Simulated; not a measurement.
The guess for BeSiCl was made by a generator: random cell by space group and Wyckoff sites (P3m1, No. 156). Lengths were set from tabulated atomic sizes, so they are only a guess.

Space group P3m1 (No. 156). a = 3.600 Å, b = 3.600 Å, c = 4.811 Å, α = 90.00°, β = 90.00°, γ = 120.00°
```json
{"atom": "Be", "site": "1a", "symmetry": "3m.", "x": "0.0000", "y": "0.0000", "z": "0.7031"}
{"atom": "Si", "site": "1b", "symmetry": "3m.", "x": "0.3333", "y": "0.6667", "z": "0.2188"}
{"atom": "Cl", "site": "1c", "symmetry": "3m.", "x": "0.6667", "y": "0.3333", "z": "0.0484"}
```

All numbers below come from DFT PBE, scalar-relativistic, plane waves, PAW. Cutoff 420 eV, Gaussian smearing, Γ-centred meshes. Cell and atoms relax first on a coarse mesh and then on a finer one. In between, the cell is made exact in the group found at 0.06 Å. In metals the finer mesh still leaves noise of several meV/atom or more. The steps can't lower the symmetry of their start. No spin polarisation.

A guess keeps its type if space group and coordination stay and the shape of the cell changes little (axis ratios within about 15 %, angles within 6°); the volume may change.

Question: Will the relaxed cell still be of the starting type?

Answer: It doesn't keep its type. The symmetry stays P3m1 (No. 156). The volume per atom grows by 6.0 %, from 18.0 to 19.1 Å³. The shortest distance goes from 2.23 Å (Si–Cl) to 2.12 Å (Be–Cl). The ratio c/a of the conventional cell changes by a factor of 1.86. Counting neighbours within 15 % of an atom's shortest distance, the start has Be 3, Cl 3, Si 3 and the end Be 3, Cl 3, Si 3. In detail, at the end Be is surrounded by 3 Cl at 2.12 Å and 3 Si at 2.58 Å; Si is surrounded by 3 Be at 2.58 Å and 6 Si at 2.98 Å; Cl is surrounded by 3 Be at 2.12 Å.

```
Be Si Cl
1.0
     2.98186    0.00000    0.00000
    -1.49093    2.58237    0.00000
     0.00000    0.00000    7.43207
Be Si Cl
1 1 1
Cartesian
  0.0000 0.0000 5.1052
  0.0000 1.7216 3.1887
  1.4909 0.8608 6.3487
```

The zero of energy is the elements' standard structures at the same level (Cl₂ as a molecule); no fitted shifts are applied.

Question: At what energy does it end?

Answer: 0.00 eV/atom. The formation energy is too near zero to say whether this cell lies below the elements.

The last run used an 18×18×8 mesh (in the run's order of axes) for its 3-atom cell and Gaussian smearing of 0.10 eV. For metals, differences of a few meV/atom aren't resolved. No dispersion correction is applied, so the spacing and binding between layers, chains or molecules are poorly described. An odd number of electrons in the primitive cell allows no gap without spin; a larger cell or a magnetic state could open one. The cell is a metal run without spin; a magnetic state may lie lower. A structure relaxed within its symmetry needn't be a true minimum.

Wall-clock times with 3 atoms in the input, where recorded: PBE single point, 2.4 s; PBE cell relaxation (2 runs), 47 s to 2.9 min each. They ran on one thread of Arm Neoverse V1. Launch command: `dft run input.yaml --threads 1 --pin off --max-ram 2048MiB --backend cpu --events-out ev --progress --plain --runs-dir out`. Each time covers all that its run computed. The hosts were shared, and the program was a development build.
